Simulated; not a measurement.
An input:

```yaml
crystal:
  lattice:
    - [3.0985834292, 0.0, 0.0]
    - [-1.5492917146, 2.6834519655, 0.0]
    - [0.0, 0.0, 10.0960542773]
  atoms:
    - { symbol: Li, position: [1.0, 0.0, 1.0] }
    - { symbol: Li, position: [1.0, 1.0, 0.5] }
    - { symbol: Li, position: [0.3333333333, 0.6666666667, 0.25] }
    - { symbol: Li, position: [0.6666666667, 0.3333333333, 0.75] }
hamiltonian:
  xc: pbesol
  pseudopotentials:
    kind: paw
    paw:
      Li: "pseudopotentials/Li.paw"
basis:
  ecutwfc: 420
  fft_grid_basis: typed
kpoints:
  mp_grid: { grid: [13, 13, 4], shift: [0, 0, 0] }
magnetization:
  spin_polarized: false
scf:
  occupations: { method: fermi_dirac, width: 0.1 }
  lower_state_search: "off"
output:
  stress: true
```

Output

```
Warning: the record states the generating functional pbe (its physics header spells it `PBE`), which answers neither for hamiltonian.xc's functional nor for the pbesol family's — results may be inconsistent (PPs are generated against a specific XC)
Engine: dft, aarch64-unknown-linux-gnu
Pseudopotentials: kind: paw
Pseudopotential: Li, paw, valence charge 3, recommended cutoff 420 eV (normal) 
Functional definition: PBEsol
  exchange = pbesol_x
  correlation = pbesol_c
Crystal: 4 atoms, lattice volume = 83.948 Å³
Basis set: ecut = 420 eV, 1629 PW (Γ)
Bands: 10, of which v1, the nominal top of the filled ones, is band 6 counted from 1 (5 counted from 0)
Symmetry: 24 space group operations
Space group: P63/mmc (ITA 194), of the structure as read, at distance tolerance 4.4e-5 Å
k-points: 63 of 676
Non-local potential: Li, projectors of the file, l = 0: 3, l = 1: 2, l = 2: 1
PAW form: soft (Blöchl's): semilocal exchange-correlation on the pseudo side does not see the compensation charge
PAW one-centre angular grid: Li, 110 points (default); XC on 64 Gauss nodes
Initial density: superposition of atomic densities (neutral atoms: chi_scale 0, normalization atom), corrected by the library's trained network
Initial wavefunctions: pseudopotential atomic-orbital guess
Functional: x = pbesol(κ = 0.804, μ = 0.12345679012345678), c = pbesol(β = 0.046)
SCF iter   1: F=—  HF=-812.023537 eV  |F-HF|=—  |Δ(HF+E_count)|=         —  Δρ=1.46e-3  dr2=5.93e-4  ethr=1.77e-3  ⟨swp⟩=4.2  Hψ=3529  notcnv=0
SCF iter   2: F=—  HF=-812.021361 eV  |F-HF|=—  |Δ(HF+E_count)|=   2.18e-3  Δρ=6.55e-4  dr2=1.43e-4  ethr=4.94e-6  ⟨swp⟩=2.0  Hψ=1414  notcnv=0
SCF iter   3: F=—  HF=-812.020968 eV  |F-HF|=—  |Δ(HF+E_count)|=   3.92e-4  Δρ=4.01e-5  dr2=2.65e-6  ethr=1.19e-6  ⟨swp⟩=2.0  Hψ=1014  notcnv=0
SCF iter   4: F=—  HF=-812.020968 eV  |F-HF|=—  |Δ(HF+E_count)|=   4.49e-8  Δρ=1.61e-5  dr2=6.80e-7  ethr=2.21e-8  ⟨swp⟩=1.9  Hψ=739  notcnv=0
iter 5 did not close the SCF: its close was put off for the readings that it lacked (scf_convergence_deferred on its scf_iter line)
SCF iter   5: F=-812.020968 eV  HF=-812.020968 eV  |F-HF|=4.27e-8  |Δ(HF+E_count)|=   6.12e-8  Δρ=6.43e-6  dr2=9.58e-8  ethr=5.67e-9  ⟨swp⟩=1.0  Hψ=632  notcnv=0
SCF iter   6: F=-812.020968 eV  HF=-812.020968 eV  |F-HF|=1.38e-9  |Δ(HF+E_count)|=   9.18e-9  Δρ=1.23e-6  dr2=3.29e-9  ethr=7.98e-10  ⟨swp⟩=2.0  Hψ=1922  notcnv=0
SCF 1 converged in 6 iterations: F = -812.020968 eV  dr2 = 3.29e-9
SCF converged after 6 iterations
Free energy (F): -812.020968 eV
Harris-Foulkes:  -812.020968 eV  (|F-HF|=1.38e-9)
Internal energy: -811.951242 eV  (E = F + TS)
E sigma→0 (E₀):  -811.986105 eV
Entropy (-TS):   -0.069726 eV (-17.432 meV/atom)
Fermi energy:    0.919965 eV
--- Per-component energies (eV) ---
  E_band       = -362.336422
  E_kinetic    = 84.243470
  E_local      = -532.166496  (includes V_loc(G=0)·N_el)
  E_nonlocal   = -132.849355
  E_hartree    = 157.901142
  E_xc         = -39.335208
  E_vxc        = -50.919399  (∫ρ·V_xc dr)
  E_paw        = -78.347741  (= ΣΔE_a)
  E_vpaw       = -46.447460  (= ΣTr[D̂ρ^β])
  E_aug_tail   = 0.000044  (compensation charges beyond the density's cutoff)
  E_ewald      = -271.397098
  E_smearing   = -0.069726  (= −TS)
  E_closure    = -0.000000  (closes the sum)
  Σ components = -812.020968   (vs F -812.020968, Δ=0.00e0)
--- Stress (GPa, compression-positive) ---
       -0.507873       0.000000       0.000000
       -0.000000      -0.507873       0.000000
        0.000000       0.000000      -0.394598
  P = ⅓ Tr σ = -0.4701 GPa (-4.701 kbar)
```

Run time: the PBEsol equation of state behind this (4 atoms in its input) took 1.4 s of wall time on 2 threads of Arm Neoverse V1. The host was shared with other jobs. The program was a development build.
